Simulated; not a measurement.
All numbers below come from DFT PBE, scalar-relativistic, plane waves, PAW. All cells share a 420 eV cutoff and Γ-centred k meshes spaced about 0.3 Å⁻¹ or finer (0.25 for metals, 2π included). Collinear spin in cells that started with moments and kept them past the coarse steps, no spin elsewhere.

Temperature and zero-point effects are left out. All come from trial cells, and lower structures may exist.

Task: These unrelaxed guesses for MnB3C3 are each relaxed within their symmetry. Order them by the energy at which they end, lowest first.
1.

```
Mn B C
1.0
     4.72000    0.00000    0.00000
    -2.36000    4.08764    0.00000
     0.00000    0.00000    7.30000
Mn B C
2 6 6
Direct
  0.00000 0.00000 0.50000
  0.00000 0.00000 0.00000
  0.66667 0.00000 0.75000
  0.00000 0.66667 0.75000
  0.33333 0.33333 0.75000
  0.66667 0.66667 0.25000
  0.33333 0.00000 0.25000
  0.00000 0.33333 0.25000
  0.66667 0.66667 0.75000
  0.33333 0.00000 0.75000
  0.00000 0.33333 0.75000
  0.00000 0.66667 0.25000
  0.33333 0.33333 0.25000
  0.66667 0.00000 0.25000
```

2.

```
Mn B C
1.0
     2.70000    0.00000    0.00000
    -1.35000    2.33827    0.00000
     0.00000    0.00000   10.10000
Mn B C
1 3 3
Direct
  0.00000 0.00000 0.00000
  0.66667 0.33333 0.50000
  0.33333 0.66667 0.82700
  0.33333 0.66667 0.17300
  0.33333 0.66667 0.50000
  0.66667 0.33333 0.82700
  0.66667 0.33333 0.17300
```

3.

```
Mn B C
1.0
     4.72000    0.00000    0.00000
    -2.36000    4.08764    0.00000
     0.00000    0.00000    3.65000
Mn B C
1 3 3
Cartesian
  0.0000 0.0000 0.0000
  1.5733 0.0000 1.8250
  -0.7867 1.3625 1.8250
  1.5733 2.7251 1.8250
  0.7867 1.3625 1.8250
  -1.5733 2.7251 1.8250
  3.1467 0.0000 1.8250
```

Result: 1 (ends in P6_3/mcm, 0 meV/atom), 3 (ends in P-62m, 14 meV/atom), 2 (ends in P-6m2, 212 meV/atom).

The k mesh leaves some 4 meV/atom of noise in the energy of each metallic cell. No dispersion correction is applied, so the spacing and binding between layers, chains or molecules are poorly described (P-6m2), and this can change margins and order among such cells. The magnetic state reached may not be the lowest. Cells relaxed within their symmetry can be saddle points. Some types were kept out of the candidates beforehand, so the set may lack a known form.

Cost: 6 of the runs behind this (PBE cell relaxation; inputs of 7 to 14 atoms) took 29 s to 4.6 min of wall time each (median 67 s), on one thread of Arm Neoverse V2. Launch command: `dft run input.yaml --threads 1 --pin off --max-ram 2560MiB --backend cpu --events-out ev --progress --plain --runs-dir out`. The hosts were shared, and the program was a development build.
